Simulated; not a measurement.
Theory: DFT PBE, scalar-relativistic, plane waves, PAW. All cells share a 420 eV cutoff and Γ-centred k meshes spaced about 0.3 Å⁻¹ or finer (0.25 for metals, 2π included). No spin polarisation.

Temperature and zero-point effects are left out.

Two relaxed structures of Lu3HfBe4:

A.

```
Lu Hf Be
1.0
     3.23068    1.86523    4.02622
    -3.23068    1.86523    4.02622
     0.00000   -3.73047    4.02622
Lu Hf Be
3 1 4
Direct
  0.83465 0.32804 0.83465
  0.83465 0.83465 0.32804
  0.32804 0.83465 0.83465
  0.23845 0.23845 0.23845
  0.55858 0.23095 0.55858
  0.55858 0.55858 0.23095
  0.23095 0.55858 0.55858
  0.82503 0.82503 0.82503
```

B.

```
Lu Hf Be
1.0
     4.40981    0.00000    0.00000
     0.00000    5.34202    0.00000
     0.00000    0.00000    6.60544
Lu Hf Be
3 1 4
Direct
  0.50000 0.50000 0.24663
  0.00000 0.00000 0.50000
  0.50000 0.50000 0.75337
  0.00000 0.00000 0.00000
  0.00000 0.50000 0.50000
  0.50000 0.00000 0.82293
  0.00000 0.50000 0.00000
  0.50000 0.00000 0.17707
```

**Question.** Which would you expect to be lower, and how large is the difference?

**Answer.** A is lower, by 104 meV/atom. A has space group R3m (No. 160), 18.2 Å³/atom and no gap on its mesh; B has space group Pmmm (No. 47), 19.5 Å³/atom and no gap. Counting all near atoms (those within 1.25 times the shortest distance at each site; a plus sign parts nearer from farther groups; a slash parts the counts of unlike sites), A has Lu 5+4, Hf 3+9, Be 2+1/9 and B has Lu 2+6/6+2, Hf 6, Be 5/6+2. The denser one is the lower, and pressure would at first widen the difference. Even the lower one lies +0.29 eV/atom against the reference forms of the elements (uncorrected), so neither is stable at this level. Both come from trial cells of a structure search, whose lowest cell (Im-3m, 17.3 Å³/atom) lies 231 meV/atom below the lower of the two.

Spin–orbit coupling, which can matter for Hf, is left out. Cells relaxed within their symmetry can be saddle points. Some structure types and database cells were kept out of the candidates from the start, so a known form may be missing.

Timing: 3 of the runs behind this (PBE cell relaxation; inputs of 8 atoms) took 3.3 to 12 min of wall time each, on one thread of Intel Xeon at 2.5 GHz (Skylake/Cascade Lake). Launch command: `dft run input.yaml --threads 1 --pin off --max-ram 2560MiB --backend cpu --events-out ev --progress --plain --runs-dir out`. The hosts were shared with other jobs. The program was a development build.
